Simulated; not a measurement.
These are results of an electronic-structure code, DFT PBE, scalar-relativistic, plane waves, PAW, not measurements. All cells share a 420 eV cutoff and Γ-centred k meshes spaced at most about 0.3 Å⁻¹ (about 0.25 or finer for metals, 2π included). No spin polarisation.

These are static total energies at zero pressure.

Two relaxed structures of Hf2ZrC3:

1.

```cif
data_structure
_symmetry_space_group_name_H-M 'P-3m1'
_symmetry_Int_Tables_number 164
_cell_length_a 3.3021
_cell_length_b 3.3021
_cell_length_c 16.1846
_cell_angle_alpha 90.000
_cell_angle_beta 90.000
_cell_angle_gamma 120.000
_cell_volume 152.83
loop_
_atom_site_label
_atom_site_type_symbol
_atom_site_symmetry_multiplicity
_atom_site_Wyckoff_symbol
_atom_site_fract_x
_atom_site_fract_y
_atom_site_fract_z
_atom_site_occupancy
Zr1 Zr 2 d 0.66667 0.33333 0.08436 1
Hf1 Hf 2 c 0.00000 0.00000 0.25151 1
Hf2 Hf 2 d 0.66667 0.33333 0.58284 1
C1 C 2 d 0.66667 0.33333 0.33442 1
C2 C 2 d 0.33333 0.66667 0.16910 1
C3 C 1 b 0.00000 0.00000 0.50000 1
C4 C 1 a 0.00000 0.00000 0.00000 1
```

2.

```cif
data_structure
_symmetry_space_group_name_H-M 'Immm'
_symmetry_Int_Tables_number 71
_cell_length_a 3.3023
_cell_length_b 4.6700
_cell_length_c 9.9091
_cell_angle_alpha 90.000
_cell_angle_beta 90.000
_cell_angle_gamma 90.000
_cell_volume 152.82
loop_
_atom_site_label
_atom_site_type_symbol
_atom_site_symmetry_multiplicity
_atom_site_Wyckoff_symbol
_atom_site_fract_x
_atom_site_fract_y
_atom_site_fract_z
_atom_site_occupancy
Zr1 Zr 2 a 0.00000 0.00000 0.00000 1
Hf1 Hf 4 i 0.00000 0.00000 0.66659 1
C1 C 4 j 0.50000 0.00000 0.83172 1
C2 C 2 d 0.00000 0.50000 0.00000 1
```

Task: Which would you expect to be lower, and how large is the difference?

Result: They are level within the accuracy (under 1 meV/atom apart). Cell 1 has Zr and Hf ordered on rock salt sites, space group P-3m1 (No. 164), 12.7 Å³/atom and no gap on its mesh; cell 2 has Zr and Hf ordered on rock salt sites, space group Immm (No. 71), 12.7 Å³/atom and no gap. In cell 1, around Zr lie 6 C at 2.34–2.35 Å, 9 Zr at 3.30–3.33 Å and 3 Hf at 3.31 Å; Hf on its first site is surrounded by 6 C at 2.33 Å, 9 Hf at 3.29–3.30 Å and 3 Zr at 3.31 Å; around C on a site of symmetry 3m lie 6 Hf at 2.33 Å; 4 more sites not described. In cell 2, Zr is surrounded by 6 C at 2.33–2.35 Å, 10 Hf at 3.30 Å and 2 Zr at 3.30 Å; around Hf lie 6 C at 2.32–2.34 Å, 7 Hf at 3.30 Å and 5 Zr at 3.30 Å; C on a site of symmetry mm2 is surrounded by 4 Hf at 2.32–2.34 Å and 2 Zr at 2.35 Å; 1 more site not described. Both come from invented guesses.

For metals, differences of a few meV/atom aren't resolved. These runs have no spin–orbit coupling, which can matter for Hf. Cells relaxed within their symmetry can be saddle points.
